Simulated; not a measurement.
The calculation used an electronic-structure code, DFT PBE, scalar-relativistic, plane waves, PAW. Settings: cutoff 420 eV, Γ-centred meshes spaced at most about 0.3 Å⁻¹, and about 0.25 Å⁻¹ or finer for metals (2π included), Gaussian smearing. No spin polarisation.

These are static total energies at zero pressure.

Two forms of Zr₂BeMo₃ were relaxed alike.

A. Space group P-4m2 (No. 115), tetragonal, a = 3.233 Å, c = 10.015 Å. Zr has 2 Be at 2.88 Å, 6 Mo at 2.88–2.99 Å, 4 Zr at 3.23 Å and 1 Mo at 3.32 Å; around Be lie 4 Mo at 2.29 Å and 4 Zr at 2.88 Å; Mo on a site of symmetry -4m2 is surrounded by 4 Be at 2.29 Å, 4 Zr at 2.88 Å and 4 Mo at 3.23 Å; around Mo on a site of symmetry 2mm lie 4 Mo at 2.68 Å, 4 Zr at 2.99 Å, 4 Mo at 3.23 Å and 1 Zr at 3.32 Å.

B. Space group P-3m1 (No. 164), trigonal, a = 3.205 Å, c = 11.384 Å. Around Zr lie 6 Mo at 2.82–2.89 Å and 6 Zr at 3.21 Å; Be is surrounded by 6 Mo at 2.29 Å; Mo on a site of symmetry 3m has 3 Be at 2.29 Å, 3 Zr at 2.89 Å and 9 Mo at 3.21–3.27 Å; Mo on a site of symmetry -3m is surrounded by 6 Zr at 2.82 Å and 6 Mo at 3.21 Å.

**Question.** Which would you expect to be lower, and how large is the difference?

**Answer.** A is lower, by 98 meV/atom. A has space group P-4m2 (No. 115), 17.4 Å³/atom and no gap on its mesh; B has space group P-3m1 (No. 164), 16.9 Å³/atom and no gap. Counting all near atoms (those within 1.25 times the shortest distance at each site; a plus sign parts nearer from farther groups; a slash parts the counts of unlike sites), A has Zr 13, Be 4, Mo 4/4+9 and B has Zr 6+6, Be 6, Mo 3/6+6. The lower one is the more open, so pressure narrows the difference. Even the lower one lies +0.24 eV/atom against the reference forms of the elements (uncorrected), so neither is stable at this level. Both come from invented guesses. The lowest form computed isn't among them: it has space group Amm2 (No. 38), 16.9 Å³/atom and lies 199 meV/atom below the best shown.

Cells relaxed within their symmetry can be saddle points. Some candidate types were left out of the draw beforehand, so a known form may be missing.
